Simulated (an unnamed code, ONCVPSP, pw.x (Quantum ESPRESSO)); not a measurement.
# What a changed setting does to a pw.x run (fcc Ta)

Potential: optimised norm-conserving Vanderbilt (ONCV), ONCVPSP 4.0.1.1 (patched build), PBE; core [Kr] 4d10 4f14, reference 5s2 5p6 5d3 6s1.75; waves: 5s+6s: rc 1.85 bohr, ncon 3, nbas 8, qcut 5.9 1/bohr, 2 projectors; 5p: rc 1.55 bohr, ncon 4, nbas 8, qcut 7.7 1/bohr, 2 projectors, debl 3 Ha; 5d: rc 1.90 bohr, ncon 4, nbas 7, qcut 6 1/bohr, 2 projectors, debl 3.9 Ha; local part: polynomial inside 1.30 bohr (lpopt 5, dvloc0 6 Ha); core correction: Teter function, fcfact 5.25, rcfact 1.15.

The reference run (k-mesh 13³, cutoffs 65/260 Ry, Fermi–Dirac 0.01 Ry, mixing_beta 0.4, conv_thr 1e-9, no spin) gives -2.68 GPa at 18.931 Å³/atom, where all-electron LAPW gives -0.85 GPa. This run, with its own iteration cap, changes occupations to fixed, a wrong or extreme entry chosen on purpose.

```
&control
  calculation='scf', prefix='x', pseudo_dir='./', outdir='./tmp', tstress=.true., disk_io='none'
/
&system
  ibrav=0, nat=1, ntyp=1, ecutwfc=65, ecutrho=260, nbnd=14,
  occupations='fixed'
/
&electrons
  conv_thr=1e-09, mixing_beta=0.4, electron_maxstep=70
/
ATOMIC_SPECIES
Ta 1.0 Ta.UPF
CELL_PARAMETERS angstrom
  0.00000000 2.11534489 2.11534489
  2.11534489 0.00000000 2.11534489
  2.11534489 2.11534489 0.00000000
ATOMIC_POSITIONS crystal
Ta 0.0000 0.0000 0.0000
K_POINTS automatic
13 13 13 0 0 0
```

```bash
pw.x < Ta.scf.in > Ta.scf.out
```

Q: How does the run end?

A: It stops with "electrons: charge is wrong: smearing is needed".

```
Message from routine setup:
     the system is metallic, specify occupations
     Message from routine setup:
     using ibrav=0 with symmetry is DISCOURAGED, use correct ibrav instead
     lattice parameter (alat)  =       5.6532  a.u.
     unit-cell volume          =     127.7527 (a.u.)^3
     number of electrons       =        13.00
     number of Kohn-Sham states=           14
     kinetic-energy cutoff     =      65.0000  Ry
     charge density cutoff     =     260.0000  Ry
     scf convergence threshold =      1.0E-09
     Exchange-correlation= PBE
     number of k points=    84
     iteration #  1     ecut=    65.00 Ry     beta= 0.40
     Error in routine electrons (1):
     charge is wrong: smearing is needed
```

The run took about 5.6 s on one core of a shared host (Neoverse-N1, 64 threads, 124 GiB, load 58).

The version of Quantum ESPRESSO was 7.5.
